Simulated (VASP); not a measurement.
**Vibrations of TiO2 (Anatase) at several levels of theory**

How much do the zone-centre frequencies of TiO2 (Anatase) depend on the functional? The starting structure is a measured crystal structure from the Crystallography Open Database.

Method: Kohn-Sham DFT with plane waves and PAW; LDA, PBEsol, PBE, PBEsol + D3(BJ), r2SCAN, LDA+U (Ti d 4 eV) and r2SCAN + rVV10, in VASP 6.6.1.

### Step 1. Starting point

It takes space group I4_1/amd (No. 141, tetragonal). Conventional cell: a = 3.784 Å, b = 3.784 Å, c = 9.515 Å, α = 90.00°, β = 90.00°, γ = 90.00°. Nearest to Ti lie 6 O at 1.93 to 1.98 Å. O has 3 Ti at 1.93 to 1.98 Å nearest. Farther neighbours and most contacts between anions are not listed.

### Step 2. Modes with LDA

LDA, the lowest rung, knows the local density alone. The cell comes from a relaxation at this level, not shown (66.44 Å³).

INCAR

```
SYSTEM = TiO2
PREC = Accurate
ENCUT = 520
EDIFF = 1E-08
NELM = 100
ISMEAR = 0
SIGMA = 0.03
LREAL = .FALSE.
ALGO = Normal
GGA = CA
NBANDS = 30
LASPH = .TRUE.
LORBIT = 11
LWAVE = .FALSE.
LCHARG = .FALSE.
KPAR = 8
IBRION = 6
NFREE = 2
POTIM = 0.015
NSW = 1
ISIF = 2
```

POSCAR

```
TiO2
1.0
   -3.7472821045      0.0000000000      0.0000000000
    0.0000000000      3.7472821045      0.0000000000
    1.8736410522     -1.8736410522     -4.7317031800
Ti O
2 4
Direct
    0.7500000000      0.2500000000      0.5000000000
    0.0000000000      0.0000000000      0.0000000000
    0.2081227003      0.2081227003      0.4162454006
    0.9581227003      0.4581227003      0.9162454006
    0.5418772997      0.0418772997      0.0837545994
    0.7918772997      0.7918772997      0.5837545994
```

KPOINTS

```
Automatic mesh
0
Gamma
6 6 6
0 0 0
```

Potentials, in the order of the species: Ti_sv and O (LDA family, release 64).

Run with:

```sh
> mpirun -np 8 vasp_std
```

The program printed:

```text
[banner, memory and clock lines left out]
running    8 mpi-ranks, on    1 nodes
 distrk:  each k-point on    1 cores,    8 groups
 distr:  one band on    1 cores,    1 groups

 POSCAR found type information on POSCAR TiO
 POSCAR found :  2 types and       6 ions
|                                                                             |
|           W    W    AA    RRRRR   N    N  II  N    N   GGGG   !!!           |
|           W    W   A  A   R    R  NN   N  II  NN   N  G    G  !!!           |
|           W    W  A    A  R    R  N N  N  II  N N  N  G       !!!           |
|           W WW W  AAAAAA  RRRRR   N  N N  II  N  N N  G  GGG   !            |
|           WW  WW  A    A  R   R   N   NN  II  N   NN  G    G                |
|           W    W  A    A  R    R  N    N  II  N    N   GGGG   !!!           |
|                                                                             |
|     For optimal performance we recommend to set                             |
|       NCORE = 2 up to number-of-cores-per-socket                            |
|     NCORE specifies how many cores store one orbital (NPAR=cpu/NCORE).      |
|     This setting can greatly improve the performance of VASP for DFT.       |
|     The default, NCORE=1 might be grossly inefficient on modern             |
|     multi-core architectures or massively parallel machines. Do your        |
|     Unfortunately you need to use the default for GW and RPA                |
|     calculations (for HF NCORE is supported but not extensively tested      |
|     yet).                                                                   |
|                                                                             |

 LDA part: xc-table for (Slater(with rela. corr.)+CA(PZ))
 , standard interpolation
 POSCAR, INCAR and KPOINTS ok, starting setup
 FFT: planning ... GRIDC
 FFT: planning ... GRID_SOFT
 FFT: planning ... GRID
 WAVECAR not read
 entering main loop
       N       E                     dE             d eps       ncg     rms          rms(c)
DAV:   1     0.668016143915E+03    0.66802E+03   -0.24760E+04  1800   0.185E+03
DAV:   2     0.298280948348E+02   -0.63819E+03   -0.60566E+03  2028   0.550E+02
DAV:   3    -0.705597994845E+02   -0.10039E+03   -0.98359E+02  2650   0.202E+02
DAV:   4    -0.752146674320E+02   -0.46549E+01   -0.46484E+01  2518   0.432E+01
DAV:   5    -0.753996437158E+02   -0.18498E+00   -0.18495E+00  2444   0.705E+00    0.326E+01
DAV:   6    -0.594359898812E+02    0.15964E+02   -0.10039E+02  2316   0.974E+01    0.117E+01
DAV:   7    -0.590622527835E+02    0.37374E+00   -0.15129E+01  2362   0.323E+01    0.886E+00
DAV:   8    -0.589381377893E+02    0.12411E+00   -0.27554E+00  2202   0.171E+01    0.326E+00
DAV:   9    -0.588347243969E+02    0.10341E+00   -0.71361E-01  2194   0.805E+00    0.988E-01
DAV:  10    -0.588403407398E+02   -0.56163E-02   -0.89028E-02  2150   0.244E+00    0.429E-01
DAV:  11    -0.588369170522E+02    0.34237E-02   -0.19219E-02  2106   0.894E-01    0.703E-02
DAV:  12    -0.588370303274E+02   -0.11328E-03   -0.16810E-03  2112   0.453E-01    0.120E-01
DAV:  13    -0.588369138523E+02    0.11648E-03   -0.40529E-04  2192   0.219E-01    0.258E-02
DAV:  14    -0.588369140067E+02   -0.15435E-06   -0.52287E-05  2474   0.659E-02    0.131E-02
DAV:  15    -0.588369133726E+02    0.63406E-06   -0.12411E-05  2354   0.376E-02    0.361E-03
DAV:  16    -0.588369132337E+02    0.13890E-06   -0.88155E-07  2292   0.101E-02    0.187E-03
DAV:  17    -0.588369132224E+02    0.11331E-07   -0.18563E-07  2068   0.394E-03    0.428E-04
DAV:  18    -0.588369132219E+02    0.48203E-09   -0.74430E-09   948   0.866E-04
   1 F= -.58836913E+02 E0= -.58836913E+02  d E =-.720195E-16
[... from here on, the cycles between the ionic steps are left out ...]
   2 F= -.58836318E+02 E0= -.58836318E+02  d E =-.136911E-16
   3 F= -.58836318E+02 E0= -.58836318E+02  d E =-.137207E-16
   4 F= -.58834943E+02 E0= -.58834943E+02  d E =-.648030E-16
   5 F= -.58834943E+02 E0= -.58834943E+02  d E =-.648169E-16
   6 F= -.58835068E+02 E0= -.58835068E+02  d E =-.309581E-16
   7 F= -.58835063E+02 E0= -.58835063E+02  d E =-.307543E-16
   8 F= -.58836544E+02 E0= -.58836544E+02  d E =-.102229E-15
   9 F= -.58836547E+02 E0= -.58836547E+02  d E =-.101801E-15
  10 F= -.58835403E+02 E0= -.58835403E+02  d E =-.229248E-18
 Finite differences progress:
  Degree of freedom:   5/  5
  Displacement:        1/  2
  Total:               9/ 10
 bond charge predicted
       N       E                     dE             d eps       ncg     rms          rms(c)
DAV:   1    -0.588327481967E+02    0.26551E-02   -0.41166E+00  2792   0.113E+01    0.307E-01
DAV:   2    -0.588360816782E+02   -0.33335E-02   -0.57268E-02  3432   0.234E+00    0.312E-01
DAV:   3    -0.588356877308E+02    0.39395E-03   -0.38533E-03  3620   0.656E-01    0.163E-01
DAV:   4    -0.588354160636E+02    0.27167E-03   -0.11584E-03  2998   0.270E-01    0.344E-02
DAV:   5    -0.588354246869E+02   -0.86233E-05   -0.20623E-04  3200   0.127E-01    0.184E-02
DAV:   6    -0.588354232491E+02    0.14378E-05   -0.17184E-05  3446   0.370E-02    0.112E-02
DAV:   7    -0.588354226283E+02    0.62081E-06   -0.43774E-06  3696   0.203E-02    0.465E-03
DAV:   8    -0.588354225328E+02    0.95463E-07   -0.13252E-06  3218   0.975E-03    0.153E-03
DAV:   9    -0.588354225105E+02    0.22360E-07   -0.23562E-07  3530   0.457E-03    0.683E-04
DAV:  10    -0.588354225132E+02   -0.27403E-08   -0.39418E-08  2098   0.192E-03
  11 F= -.58835423E+02 E0= -.58835423E+02  d E =-.133403E-14
 Finite differences progress:
  Degree of freedom:   5/  5
  Displacement:        2/  2
  Total:              10/ 10
```

Elapsed: 89 s, on 8 MPI ranks of Intel Xeon 6975P-C (Granite Rapids), shared host; peak memory 3.1 GiB; 12 min of CPU time.

The logs omit lines about the potential files and the build; timing stands in the text.

OUTCAR, selected parts (step 2):

```text
ion  position               nearest neighbor table
   1  0.750  0.250  0.500-   3 1.92   6 1.92   6 1.92   3 1.92   4 1.97   5 1.97
   2  0.000  0.000  0.000-   4 1.92   5 1.92   5 1.92   4 1.92   6 1.97   3 1.97
   3  0.208  0.208  0.416-   1 1.92   1 1.92   2 1.97
   4  0.958  0.458  0.916-   2 1.92   2 1.92   1 1.97
   5  0.542  0.042  0.084-   2 1.92   2 1.92   1 1.97
   6  0.792  0.792  0.584-   1 1.92   1 1.92   2 1.97

  LATTYP: Found a body centered tetragonal cell.
 ALAT       =     3.7472821045
 C/A-ratio  =     2.5254053728

 Subroutine GETGRP returns: Found 16 space group operations
 (whereof  8 operations were pure point group operations)

The static configuration has the point symmetry D_2d.
 The point group associated with its full space group is D_4h.

 Found     30 irreducible k-points:

   k-points           NKPTS =     30   k-points in BZ     NKDIM =     30   number of bands    NBANDS=     30

   dimension x,y,z NGX =    28 NGY =   28 NGZ =   40
   dimension x,y,z NGXF=    56 NGYF=   56 NGZF=   80

   ENCUT  =  520.0 eV  38.22 Ry    6.18 a.u.   6.97  6.97 10.08*2*pi/ulx,y,z

   NELECT =      48.0000    total number of electrons

 k-points in reciprocal lattice and weights: Automatic mesh
   0.00000000  0.00000000  0.00000000       0.005
   0.16666667  0.00000000 -0.00000000       0.037
   0.33333333  0.00000000 -0.00000000       0.037
   0.50000000  0.00000000 -0.00000000       0.019
   0.16666667  0.16666667 -0.00000000       0.037
   0.33333333  0.16666667 -0.00000000       0.074
   0.50000000  0.16666667 -0.00000000       0.074
  -0.33333333  0.16666667  0.00000000       0.074
  -0.16666667  0.16666667  0.00000000       0.019
[...]
0.16666667  0.16666667  0.33333333       0.019
   0.00000000  0.00000000  0.50000000       0.005

 average (electrostatic) potential at core
       1 -76.9167       2 -76.9528       3 -71.2620       4 -71.2841       5 -71.2973
       6 -71.2768

 E-fermi :   3.4667

 k-point     1 :       0.0000    0.0000    0.0000
  band No.  band energies     occupation
    ...
     20       2.5413      2.00000
     21       2.5521      2.00000
     22       2.5633      2.00000
     23       2.8214      2.00000
     24       2.8301      2.00000
     25       5.3782      0.00000
     26       6.1739      0.00000
     27       7.3442      0.00000
     28       7.3688      0.00000
     29       7.4059      0.00000
    ...

 k-point     2 :       0.1667    0.0000   -0.0000
  band No.  band energies     occupation
    ...
     20       1.9742      2.00000
     21       2.2558      2.00000
     22       2.5294      2.00000
     23       2.5914      2.00000
     24       2.8493      2.00000
     25       5.9925      0.00000
     26       6.2968      0.00000
     27       6.8162      0.00000
     28       7.0665      0.00000
     29       7.3075      0.00000
    ...

 k-point     3 :       0.3333    0.0000   -0.0000
  band No.  band energies     occupation
    ...
     20       1.4146      2.00000
     21       1.5586      2.00000
     22       2.4056      2.00000
     23       2.5237      2.00000
     24       2.7256      2.00000
     25       6.4356      0.00000
     26       6.7687      0.00000
     27       6.9425      0.00000
     28       6.9942      0.00000
     29       7.2991      0.00000
    ...

  Total        0.0219068      0.0037910     -0.2806377      0.0000000      0.0000000     -0.0000000
  in kB        0.5282491      0.0914143     -6.7671576      0.0000000      0.0000000     -0.0000000
  external PRESSURE =      -2.0491647 kB  Pullay stress =       0.0000000 kB

  energy-cutoff  :      520.00
  volume of cell :       66.44
      direct lattice vectors                 reciprocal lattice vectors
    -3.747282104  0.000000000  0.000000000    -0.266860079  0.000000000 -0.105670195
     0.000000000  3.747282104  0.000000000     0.000000000  0.266860079 -0.105670195
     1.873641052 -1.873641052 -4.731703180     0.000000000  0.000000000 -0.211340391

 POSITION                                       TOTAL-FORCE (eV/Angst)
 -----------------------------------------------------------------------------------
     -1.87364      0.00000     -2.36585        -0.000000      0.000000     -0.031189
      0.00000      0.00000      0.00000        -0.000000      0.000000     -0.028166
     -0.00000      0.00000     -1.98455         0.000000     -0.000000      0.194918
     -1.87364      0.00000     -4.33540        -0.000000      0.000000     -0.043047
     -1.87364      0.00000     -0.39630        -0.000000      0.000000     -0.036378
     -1.87364      1.87364     -2.76215        -0.000000      0.000000     -0.056137
 -----------------------------------------------------------------------------------
    total drift:                               -0.000010      0.000012     -0.000510

  FREE ENERGIE OF THE ION-ELECTRON SYSTEM (eV)
  ---------------------------------------------------
  free  energy   TOTEN  =       -58.8354225132 eV

  energy  without entropy=      -58.8354225132  energy(sigma->0) =      -58.83542251

 Eigenvectors and eigenvalues of the dynamical matrix
 ----------------------------------------------------

   1 f  =   19.291139 THz   121.209799 2PiTHz  643.483123 cm-1    79.781703 meV
             X         Y         Z           dx          dy          dz
     -1.873641  0.000000 -2.365852    -0.058197   -0.027175   -0.000000
      0.000000  0.000000  0.000000     0.058197    0.027175    0.000000
     -0.000000  0.000000 -1.969550     0.633258   -0.036444    0.000000
     -1.873641  0.000000 -4.335401     0.078045   -0.295702    0.000000
     -1.873641  0.000000 -0.396302    -0.633258    0.036444   -0.000000
     -1.873641  1.873641 -2.762153    -0.078045    0.295702   -0.000000

   2 f  =   19.291139 THz   121.209799 2PiTHz  643.483123 cm-1    79.781703 meV
             X         Y         Z           dx          dy          dz
     -1.873641  0.000000 -2.365852    -0.027175    0.058197   -0.000000
      0.000000  0.000000  0.000000     0.027175   -0.058197    0.000000
     -0.000000  0.000000 -1.969550     0.295702    0.078045    0.000000
     -1.873641  0.000000 -4.335401     0.036444    0.633258   -0.000000
     -1.873641  0.000000 -0.396302    -0.295702   -0.078045   -0.000000
     -1.873641  1.873641 -2.762153    -0.036444   -0.633258    0.000000

   3 f  =   16.447418 THz   103.342178 2PiTHz  548.626825 cm-1    68.021026 meV
             X         Y         Z           dx          dy          dz
     -1.873641  0.000000 -2.365852     0.000000    0.000000   -0.000000
      0.000000  0.000000  0.000000     0.000000    0.000000   -0.000000
     -0.000000  0.000000 -1.969550    -0.000000    0.000000   -0.500000
     -1.873641  0.000000 -4.335401     0.000000   -0.000000    0.500000
     -1.873641  0.000000 -0.396302    -0.000000    0.000000   -0.500000
     -1.873641  1.873641 -2.762153     0.000000   -0.000000    0.500000

   4 f  =   15.810166 THz    99.338200 2PiTHz  527.370357 cm-1    65.385562 meV
             X         Y         Z           dx          dy          dz
     -1.873641  0.000000 -2.365852     0.000000    0.000000   -0.000000
      0.000000  0.000000  0.000000    -0.000000   -0.000000   -0.000000
     -0.000000  0.000000 -1.969550    -0.000000   -0.000000    0.500000
     -1.873641  0.000000 -4.335401     0.000000    0.000000    0.500000
     -1.873641  0.000000 -0.396302     0.000000    0.000000   -0.500000
     -1.873641  1.873641 -2.762153    -0.000000   -0.000000   -0.500000

   5 f  =   15.114451 THz    94.966899 2PiTHz  504.163832 cm-1    62.508320 meV
             X         Y         Z           dx          dy          dz
     -1.873641  0.000000 -2.365852     0.000000   -0.000000    0.010956
      0.000000  0.000000  0.000000    -0.000000    0.000000   -0.010956
     -0.000000  0.000000 -1.969550    -0.000000   -0.000000    0.499940
     -1.873641  0.000000 -4.335401    -0.000000   -0.000000   -0.499940
     -1.873641  0.000000 -0.396302     0.000000    0.000000   -0.499940
     -1.873641  1.873641 -2.762153     0.000000    0.000000    0.499940

   6 f  =   13.513913 THz    84.910419 2PiTHz  450.775614 cm-1    55.889028 meV
             X         Y         Z           dx          dy          dz
     -1.873641  0.000000 -2.365852     0.147421   -0.072907    0.000000
      0.000000  0.000000  0.000000     0.147421   -0.072907    0.000000
     -0.000000  0.000000 -1.969550    -0.544214   -0.143197    0.000000
     -1.873641  0.000000 -4.335401     0.289551    0.269141   -0.000000
     -1.873641  0.000000 -0.396302    -0.544214   -0.143197    0.000000
     -1.873641  1.873641 -2.762153     0.289551    0.269141   -0.000000

   7 f  =   13.513913 THz    84.910419 2PiTHz  450.775614 cm-1    55.889028 meV
             X         Y         Z           dx          dy          dz
     -1.873641  0.000000 -2.365852    -0.072907   -0.147421    0.000000
      0.000000  0.000000  0.000000    -0.072907   -0.147421    0.000000
     -0.000000  0.000000 -1.969550     0.269141   -0.289551   -0.000000
     -1.873641  0.000000 -4.335401    -0.143197    0.544214    0.000000
     -1.873641  0.000000 -0.396302     0.269141   -0.289551   -0.000000
     -1.873641  1.873641 -2.762153    -0.143197    0.544214    0.000000

   8 f  =   11.590598 THz    72.825873 2PiTHz  386.620723 cm-1    47.934839 meV
             X         Y         Z           dx          dy          dz
     -1.873641  0.000000 -2.365852     0.000000   -0.000000    0.707022
      0.000000  0.000000  0.000000    -0.000000    0.000000   -0.707022
     -0.000000  0.000000 -1.969550     0.000000    0.000000   -0.007747
     -1.873641  0.000000 -4.335401     0.000000    0.000000    0.007747
     -1.873641  0.000000 -0.396302    -0.000000   -0.000000    0.007747
     -1.873641  1.873641 -2.762153    -0.000000   -0.000000   -0.007747

   9 f  =   10.537841 THz    66.211209 2PiTHz  351.504544 cm-1    43.580989 meV
             X         Y         Z           dx          dy          dz
     -1.873641  0.000000 -2.365852    -0.000000    0.000000   -0.447802
      0.000000  0.000000  0.000000    -0.000000    0.000000   -0.447802
     -0.000000  0.000000 -1.969550    -0.000000   -0.000000    0.386958
     -1.873641  0.000000 -4.335401     0.000000    0.000000    0.386958
     -1.873641  0.000000 -0.396302    -0.000000   -0.000000    0.386958
     -1.873641  1.873641 -2.762153     0.000000    0.000000    0.386958

  10 f  =    7.407088 THz    46.540105 2PiTHz  247.073854 cm-1    30.633240 meV
             X         Y         Z           dx          dy          dz
     -1.873641  0.000000 -2.365852     0.183470    0.374127    0.000000
      0.000000  0.000000  0.000000     0.183470    0.374127    0.000000
     -0.000000  0.000000 -1.969550    -0.077604   -0.487908   -0.000000
     -1.873641  0.000000 -4.335401    -0.239268   -0.158247   -0.000000
     -1.873641  0.000000 -0.396302    -0.077604   -0.487908   -0.000000
     -1.873641  1.873641 -2.762153    -0.239268   -0.158247   -0.000000

  11 f  =    7.407088 THz    46.540105 2PiTHz  247.073854 cm-1    30.633240 meV
             X         Y         Z           dx          dy          dz
     -1.873641  0.000000 -2.365852     0.374127   -0.183470   -0.000000
      0.000000  0.000000  0.000000     0.374127   -0.183470   -0.000000
     -0.000000  0.000000 -1.969550    -0.158247    0.239268    0.000000
     -1.873641  0.000000 -4.335401    -0.487908    0.077604    0.000000
     -1.873641  0.000000 -0.396302    -0.158247    0.239268    0.000000
     -1.873641  1.873641 -2.762153    -0.487908    0.077604    0.000000

  12 f  =    4.919832 THz    30.912218 2PiTHz  164.107940 cm-1    20.346782 meV
             X         Y         Z           dx          dy          dz
     -1.873641  0.000000 -2.365852     0.121285   -0.019996   -0.000000
      0.000000  0.000000  0.000000    -0.121285    0.019996    0.000000
     -0.000000  0.000000 -1.969550     0.095010   -0.112187   -0.000000
     -1.873641  0.000000 -4.335401    -0.680465    0.015664    0.000000
     -1.873641  0.000000 -0.396302    -0.095010    0.112187    0.000000
     -1.873641  1.873641 -2.762153     0.680465   -0.015664   -0.000000

  13 f  =    4.919832 THz    30.912218 2PiTHz  164.107940 cm-1    20.346782 meV
             X         Y         Z           dx          dy          dz
     -1.873641  0.000000 -2.365852     0.019996    0.121285    0.000000
      0.000000  0.000000  0.000000    -0.019996   -0.121285   -0.000000
     -0.000000  0.000000 -1.969550     0.015664    0.680465    0.000000
     -1.873641  0.000000 -4.335401    -0.112187   -0.095010    0.000000
     -1.873641  0.000000 -0.396302    -0.015664   -0.680465   -0.000000
     -1.873641  1.873641 -2.762153     0.112187    0.095010   -0.000000
    [... 42 further lines ...]
     -1.873641  0.000000 -4.335401     0.187156    0.255557    0.000000
     -1.873641  0.000000 -0.396302     0.187136    0.255585    0.000000
     -1.873641  1.873641 -2.762153     0.187156    0.255557    0.000000

 ELASTIC MODULI CONTR FROM IONIC RELAXATION (kBar)
 Direction    XX          YY          ZZ          XY          YZ          ZX
 --------------------------------------------------------------------------------
 XX       -1227.3383   1216.8573    109.9833      0.0000     -0.0000     -0.0000
 YY        1216.8573  -1227.3383    109.9833      0.0000      0.0000      0.0000
 ZZ         109.9833    109.9833  -2308.2472      0.0000      0.0000     -0.0000
 XY           0.0000      0.0000      0.0000     -0.0000     -0.0000      0.0000
 YZ          -0.0000      0.0000      0.0000     -0.0000   -582.1305      0.0000
 ZX          -0.0000      0.0000     -0.0000      0.0000      0.0000   -582.1303
 --------------------------------------------------------------------------------

 total charge
# of ion       s       p       d       tot
------------------------------------------
    1        2.236   6.324   1.814  10.374
    2        2.236   6.324   1.814  10.374
    3        1.562   3.495   0.000   5.057
    4        1.562   3.495   0.000   5.057
    5        1.562   3.495   0.000   5.057
    6        1.562   3.495   0.000   5.057
--------------------------------------------------
tot         10.722  26.627   3.627  40.976

[... 3 further parts left out ...]
```

The last energy, forces, stress and levels in OUTCAR belong to the last displaced cell, not to the cell of POSCAR.

LDA: the zone-centre modes are at the top Eg (3) 643.5, B2u 548.6, A1g 527.4, B1g (2) 504.2 cm⁻¹, at the bottom A2u 351.5, Eu (1) 247.1, Eg (2) 164.1, Eg (1) 158.1 cm⁻¹, with 2 more of the listed ones between.

(Part 1 of 3 ends here.)

[Lines on the potential files, build, host, timing and source positions are cut from VASP's logs without a mark.]

[Logs are printed without paths, hosts, clocks, repeated set-up lines and the standing remarks that a program may print on its own settings, such as how far it seeks lower states.]

[Hosts, paths, dates, database ids (printed as entryN), source tags and the programs' standing remarks are cut or masked in the printed files.]
